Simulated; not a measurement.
The calculation used DFT PBE, scalar-relativistic, plane waves, PAW, and for the lanthanide a 4f-in-core norm-conserving potential. Cutoff 660 eV, Γ-centred meshes of about 0.25 Å⁻¹ or finer for metals and 0.3 Å⁻¹ for insulators (2π included), Gaussian smearing. No spin polarisation.

All energies are static (0 K, no zero-point motion).

Two forms of NdSb were relaxed alike.

A.

```yaml
crystal:
  lattice:
    - [4.46891, 0.00000, 0.00000]
    - [-2.23446, 3.87019, 0.00000]
    - [0.00000, 0.00000, 7.80486]
  atoms:
    - { symbol: Nd, position: [0.00000, 0.00000, 0.50000] }
    - { symbol: Nd, position: [0.00000, 0.00000, 0.00000] }
    - { symbol: Sb, position: [0.66667, 0.33333, 0.25000] }
    - { symbol: Sb, position: [0.33333, 0.66667, 0.75000] }
```

B.

```yaml
crystal:
  lattice:
    - [4.65837, 0.00000, 0.00000]
    - [-2.32919, 4.03427, 0.00000]
    - [0.00000, 0.00000, 6.83579]
  atoms:
    - { symbol: Nd, position: [0.66667, 0.33333, 0.75000] }
    - { symbol: Nd, position: [0.33333, 0.66667, 0.25000] }
    - { symbol: Sb, position: [0.00000, 0.00000, 0.50000] }
    - { symbol: Sb, position: [0.00000, 0.00000, 0.00000] }
```

**Question.** Which arrangement of the elements on these sites is preferred, and by what margin?

**Answer.** B is lower, by 13 meV/atom. The two share one framework of sites and differ in which element sits where. A has the nickel arsenide type, space group P6_3/mmc (No. 194), 33.7 Å³/atom and no gap on its mesh; B has the anti-nickel arsenide type, space group P6_3/mmc (No. 194), 32.1 Å³/atom and no gap. Counting Sb atoms around Nd (those within 1.25 times the shortest such distance or 1.15 times the sum of covalent radii, 1.27 where that leaves under three), A and B both have Nd 6. The denser one is the lower, and pressure would at first widen the difference. In A, Nd has 6 Sb at 3.23 Å; around Sb lie 6 Nd at 3.23 Å. In B, Nd is surrounded by 6 Sb at 3.19 Å; around Sb lie 6 Nd at 3.19 Å and 2 Sb at 3.42 Å. Both come from trial cells of a structure search, whose lowest cell (rock salt type, Fm-3m, 32.5 Å³/atom) lies 113 meV/atom below the lower of the two. The part of the Crystallography Open Database at hand lists NdSb in space groups No. 123, 225; no cell shown has one of them.

For metals, differences of a few meV/atom aren't resolved. These runs have no spin–orbit coupling, which can matter for Sb. Cells relaxed within their symmetry can be saddle points.

The lanthanide is trivalent by construction, without f bands, f moments or other valences.

Time and hardware: 3 of the runs behind this (PBE cell relaxation; inputs of 2 to 4 atoms) took 25 s to 3.8 min of wall time each, on one thread of Intel Xeon Platinum 8375C (Ice Lake). Launch command: `dft run input.yaml --threads 1 --pin off --max-ram 2816MiB --backend cpu --events-out ev --progress --plain --runs-dir out`. The hosts were shared with other jobs. The program was a development build.
